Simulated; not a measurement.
The calculation used DFT PBE, scalar-relativistic, plane waves, PAW. All cells share a 420 eV cutoff and Γ-centred k meshes spaced about 0.3 Å⁻¹ or finer (0.25 for metals, 2π included). No spin polarisation.

Temperature and zero-point effects are left out.

Two forms of Mo3W were relaxed alike.

A.

```yaml
crystal:
  lattice:
    - [4.48122, 0.00000, 0.00000]
    - [0.00000, 4.48122, 0.00000]
    - [0.00000, 0.00000, 3.16303]
  atoms:
    - { symbol: Mo, position: [0.00000, 0.00000, 0.50000] }
    - { symbol: Mo, position: [0.00000, 0.50000, 0.00000] }
    - { symbol: Mo, position: [0.50000, 0.00000, 0.00000] }
    - { symbol: W, position: [0.50000, 0.50000, 0.50000] }
```

B.

```yaml
crystal:
  lattice:
    - [3.16567, 0.00000, 0.00000]
    - [0.00000, 3.16567, 0.00000]
    - [0.00000, 0.00000, 6.33225]
  atoms:
    - { symbol: Mo, position: [0.50000, 0.50000, 0.74939] }
    - { symbol: Mo, position: [0.00000, 0.00000, 0.50000] }
    - { symbol: Mo, position: [0.50000, 0.50000, 0.25061] }
    - { symbol: W, position: [0.00000, 0.00000, 0.00000] }
```

Task: Which arrangement of the elements on these sites is preferred, and by what margin?

Result: They are level within the accuracy (4 meV/atom apart, with B the lower in these runs). The two share one framework of sites and differ in which element sits where. A has Mo and W ordered on bcc sites, space group P4/mmm (No. 123), 15.9 Å³/atom and no gap on its mesh; B has Mo and W ordered on bcc sites, space group P4/mmm (No. 123), 15.9 Å³/atom and no gap. Counting all near atoms (those within 1.25 times the shortest distance at each site; a plus sign parts nearer from farther groups), A and B both have Mo 8+6, W 8+6. In A, Mo on a site of symmetry 4/mmm is surrounded by 8 Mo at 2.74 Å, 2 Mo at 3.16 Å and 4 W at 3.17 Å; Mo on a site of symmetry mmm has 4 Mo at 2.74 Å, 4 W at 2.74 Å and 6 Mo at 3.16–3.17 Å; around W lie 8 Mo at 2.74 Å, 2 W at 3.16 Å and 4 Mo at 3.17 Å. In B, Mo on a site of symmetry 4mm is surrounded by 4 Mo at 2.74 Å, 4 W at 2.74 Å and 6 Mo at 3.16–3.17 Å; Mo on a site of symmetry 4/mmm is surrounded by 8 Mo at 2.74 Å, 4 Mo at 3.17 Å and 2 W at 3.17 Å; around W lie 8 Mo at 2.74 Å, 4 W at 3.17 Å and 2 Mo at 3.17 Å. Both come from invented guesses.

For metals, differences of a few meV/atom aren't resolved. These runs have no spin–orbit coupling, which can matter for W.

Wall times, where recorded: PBE cell relaxation (12 runs, 4 to 8 atoms), 8.3 s to 2.3 min each on one thread; PBE phonon run, 4.8 min on 3 threads. They ran on Arm Neoverse V2. Launch command of the longest: `dft run input.yaml --threads 3 --pin off --max-ram 7680MiB --backend cpu --events-out ev --progress --plain --runs-dir out`. This isn't a like-for-like benchmark. The hosts were shared, and the program was a development build.
